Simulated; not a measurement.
**LuTe (CsCl-type structure)**

Method: PBE, scalar-relativistic; no spin polarisation; PAW, 420 eV, Γ-centred 10×10×10 mesh, 0.05 eV Gaussian smearing. The datasets are the program's generated set soft_2.

```xyz
2
Lattice="3.7309 0.0000 0.0000 0.0000 3.7309 0.0000 0.0000 0.0000 3.7309" Properties=species:S:1:pos:R:3 pbc="T T T"
Lu    0.0000    0.0000    0.0000
Te    1.8655    1.8655    1.8655
```

This is a trial structure; measured cells of the compound in the Crystallography Open Database are in space group Fm-3m (rock salt).

The run above is the reference. The same cell was run again with other input settings; several of them aren't fit for production, so the rows show the settings' effect and aren't properties of the material.

```tsv
keys changed	outcome	ΔE (meV/atom)	P (GPa)	gap on the mesh (eV)	cell moment (μB)	largest force component (eV/Å)	SCF iterations	rough core-seconds	new warnings
none (reference)	converged	0.0	-0.1	metal	–	0.000	–	–	–
hamiltonian.xc: "pbe" → "rpbe"	converged	–	2.0	metal	–	0.000	9	5	–
hamiltonian.xc: "pbe" → "lda"	converged	–	-5.6	metal	–	0.000	8	5	–
basis.ecutwfc: 420 → "500 eV"; scf.mixing.algorithm: "msr1"; scf.mixing.beta: 0.7; kpoints.mp_grid.grid: [10, 10, 10] → [7, 7, 7]	converged	1.8	0.4	metal	–	0.000	8	2.1	–
accuracy: "low"	converged	0.0	-0.1	metal	–	0.000	8	4	–
basis.xc_grid: 3	converged	0.0	-0.1	metal	–	0.000	8	4	–
```

These changes also left energy (to 0.1 meV/atom), pressure, gap, moment and forces as in the reference: scf.occupations.method: "gaussian" → "methfessel_paxton" | basis.xc_grid: 3 | scf.occupations.width: 0.05 → 0.1; scf.eigensolver.kind: "davidson".

ΔE is the energy with the smearing extrapolated to zero. It is left out where the change alters the Hamiltonian or the spin treatment. The varied runs start from atomic densities (corrected by the program's trained start where that serves), with the default search for lower states unless a row changes it.

Task: What happens with these changes: kpoints.mp_grid.grid: [10, 10, 10] → [15, 15, 15]?

Result: outcome converged, ΔE (meV/atom) -1.7, P (GPa) 0.0, gap on the mesh (eV) metal, largest force component (eV/Å) 0.000, SCF iterations 9, rough core-seconds 11.

Of the reference: For elements this heavy, spin–orbit coupling would shift levels and gaps; it isn't included here. The cell is a metal with an odd number of electrons, and spin polarisation wasn't tried.

Hardware for the timed runs behind this: 2 threads of Arm Neoverse V2. The hosts were shared, and the program was a development build.
